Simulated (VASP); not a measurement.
## Al2O3: relaxation of the atoms with PBE

Al2O3, a slab with vacuum:

```
CELL_PARAMETERS angstrom
4.75900 0.00000 0.00000
-2.37950 4.12141 0.00000
0.00000 0.00000 23.99100
ATOMIC_POSITIONS crystal
Al 0.00000 0.00000 0.32970
Al 0.00000 0.00000 0.76055
Al 0.66667 0.33333 0.51019
Al 0.66667 0.33333 0.39956
Al 0.33333 0.66667 0.69069
Al 0.33333 0.66667 0.58005
Al 0.00000 0.00000 0.48981
Al 0.00000 0.00000 0.60044
Al 0.66667 0.33333 0.67030
Al 0.66667 0.33333 0.23945
Al 0.33333 0.66667 0.30931
Al 0.33333 0.66667 0.41995
O 0.30624 0.00000 0.27438
O 0.00000 0.30624 0.27438
O 0.69376 0.69376 0.27438
O 0.97291 0.33333 0.45488
O 0.66667 0.63957 0.45488
O 0.36043 0.02709 0.45488
O 0.63957 0.66667 0.63537
O 0.33333 0.97291 0.63537
O 0.02709 0.36043 0.63537
O 0.69376 0.00000 0.54512
O 0.00000 0.69376 0.54512
O 0.30624 0.30624 0.54512
O 0.36043 0.33333 0.72562
O 0.66667 0.02709 0.72562
O 0.97291 0.63957 0.72562
O 0.02709 0.66667 0.36463
O 0.33333 0.36043 0.36463
O 0.63957 0.97291 0.36463
```

| Property | Result |
| --- | --- |
| Program | VASP 6.6.1 |
| Task | relaxation of the atoms |
| Functional | PBE |
| Potentials or basis | VASP PAW PBE potentials, release 64 (Al, O) |
| Cutoff | 450 eV |
| k mesh | 3 × 3 × 1 |
| Occupations | fermi-dirac, width 0.05 eV |
| Spin | no spin polarisation |
| Further INCAR settings | ALGO = Normal; EDIFF = 1e-06; IBRION = 2; EDIFFG = -0.005; NSW = 60 |

The energy gained by relaxing is 149.2 meV/atom, the ionic steps are 23 and the largest force after relaxing is 0.005 eV/Å. The band gap on the k mesh is 4.61 eV, direct.

Forces on the atoms (eV/Å):
```
Al   0.000  0.000 -0.004
Al   0.000  0.000 -0.005
Al   0.000  0.000  0.001
Al   0.000  0.000  0.002
Al   0.000  0.000  0.001
Al   0.000  0.000 -0.001
Al   0.000  0.000 -0.001
Al   0.000  0.000 -0.002
Al   0.000  0.000  0.004
Al   0.000  0.000  0.005
Al   0.000  0.000 -0.001
Al   0.000  0.000  0.001
O    0.002  0.003  0.002
O   -0.003  0.000  0.002
O    0.002 -0.003  0.002
O    0.001 -0.001  0.001
O    0.001  0.001  0.001
O   -0.001  0.000  0.001
O    0.000  0.000 -0.001
O    0.000  0.000 -0.001
O    0.000  0.000 -0.001
O   -0.001  0.001 -0.001
O   -0.001 -0.001 -0.001
O    0.001  0.000 -0.001
O   -0.002 -0.003 -0.002
O    0.003  0.000 -0.002
O   -0.002  0.003 -0.002
O    0.000  0.000  0.001
O    0.000  0.000  0.001
O    0.000  0.000  0.001
```

The path:
| step | energy change (eV) | largest force (eV/Å) | pressure (GPa) |
| --- | --- | --- | --- |
| 1 | 0.0000 | 6.3978 | 0.41 |
| 2 | -3.0240 | 2.6747 | 3.67 |
| 3 | -3.0539 | 2.1700 | 3.25 |
| 4 | -4.1248 | 1.0909 | 3.16 |
| 5 | -4.1550 | 1.1323 | 3.17 |
| 6 | -4.3698 | 0.9003 | 3.05 |
| 7 | -4.3963 | 0.5982 | 3.07 |
| 8 | -4.4587 | 0.2480 | 3.48 |
| 9 | -4.4607 | 0.2097 | 3.41 |
| 10 | -4.4723 | 0.1690 | 3.57 |
| 11 | -4.4726 | 0.1856 | 3.60 |
| 12 | -4.4749 | 0.1090 | 3.65 |
| 13 | -4.4753 | 0.0673 | 3.63 |
| 14 | -4.4767 | 0.0422 | 3.63 |
| 15 | -4.4768 | 0.0414 | 3.64 |
| 16 | -4.4768 | 0.0419 | 3.64 |
| 17 | -4.4772 | 0.0188 | 3.65 |
| 18 | -4.4772 | 0.0187 | 3.66 |
| 19 | -4.4773 | 0.0249 | 3.66 |
| 20 | -4.4773 | 0.0059 | 3.66 |
| 21 | -4.4773 | 0.0063 | 3.66 |
| 22 | -4.4773 | 0.0054 | 3.66 |
| 23 | -4.4773 | 0.0045 | 3.66 |

Final structure:
```
Al O
1.0
     4.75900    0.00000    0.00000
    -2.37950    4.12141    0.00000
     0.00000    0.00000   23.99100
Al O
12 18
Direct
  0.00000 0.00000 0.31942
  0.00000 0.00000 0.73500
  0.66667 0.33333 0.51062
  0.66667 0.33333 0.39930
  0.33333 0.66667 0.69158
  0.33333 0.66667 0.58195
  0.00000 0.00000 0.48938
  0.00000 0.00000 0.60070
  0.66667 0.33333 0.68058
  0.66667 0.33333 0.26500
  0.33333 0.66667 0.30842
  0.33333 0.66667 0.41805
  0.30655 0.98296 0.27094
  0.01704 0.32359 0.27094
  0.67641 0.69345 0.27094
  0.97419 0.33458 0.45423
  0.66542 0.63961 0.45423
  0.36039 0.02581 0.45423
  0.64509 0.66697 0.63802
  0.33303 0.97812 0.63802
  0.02188 0.35491 0.63802
  0.69247 0.99875 0.54577
  0.00125 0.69372 0.54577
  0.30628 0.30753 0.54577
  0.36012 0.35037 0.72906
  0.64963 0.00975 0.72906
  0.99025 0.63988 0.72906
  0.02158 0.66636 0.36198
  0.33364 0.35522 0.36198
  0.64478 0.97842 0.36198
```

Levels at points of the mesh, in eV from the valence-band top:
```
           k point  band 68  band 69  band 70  band 71  band 72  band 73  band 74  band 75  band 76  band 77
(0.00, 0.00, 0.00)    -0.22    -0.01    -0.01     0.00     0.00     4.61     4.69     6.22     6.73     6.91
```

Wall time 46 min on 1 thread of Intel(R) Xeon(R) Platinum 8488C (Sapphire Rapids), on a shared host, peak memory 0.55 GiB.

Caveat: the k mesh is coarse (spacing up to 0.51 Å⁻¹), so the values aren't converged; the cutoff is under 1.25 times the usual one of these potentials, so pressure, stress and relaxed cells hold a basis-set (Pulay) error. As with any semilocal functional, this PBE gap is likely too small.
